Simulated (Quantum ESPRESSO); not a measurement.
## BAs: equation of state with BLYP+D3(BJ)

Crystal: BAs.

```
B As
1.0
     2.09741    1.21094    3.87654
    -2.09741    1.21094    3.87654
     0.00000   -2.42188    3.87654
B As
2 2
Direct
  0.22855 0.22855 0.22855
  0.78015 0.78015 0.78015
  0.90532 0.90532 0.90532
  0.40922 0.40922 0.40922
```

The cell was built by a generator and needn't be a form met in nature.

```
Program             : Quantum ESPRESSO 7.5
Task                : equation of state
Functional          : BLYP
Dispersion          : D3(BJ)
Potentials or basis : PseudoDojo 0.4.1 SR PBEsol standard
Cutoff              : 1143 eV
Density cutoff      : 4572 eV
k mesh              : 7 × 7 × 7
Occupations         : fermi-dirac, width 0.2 eV
Spin                : no spin polarisation
Mixing beta         : 0.5
Most SCF iterations : 120
SCF threshold       : 8e-10 Ry
```

The equilibrium volume is outside the volumes run.

Energy against volume, from the lowest point:
| volume (Å³/atom) | energy (meV/atom) |
| --- | --- |
| 13.883 | 362.70 |
| 14.178 | 284.70 |
| 14.473 | 215.41 |
| 14.769 | 153.38 |
| 15.064 | 97.31 |
| 15.359 | 46.42 |
| 15.655 | 0.00 |

All runs of the series together: 7.3 min on 1 thread of Intel(R) Xeon(R) 6975P-C (Granite Rapids), on a shared host.

Caveat: the potentials were made for another functional, which shifts forces and pressure.
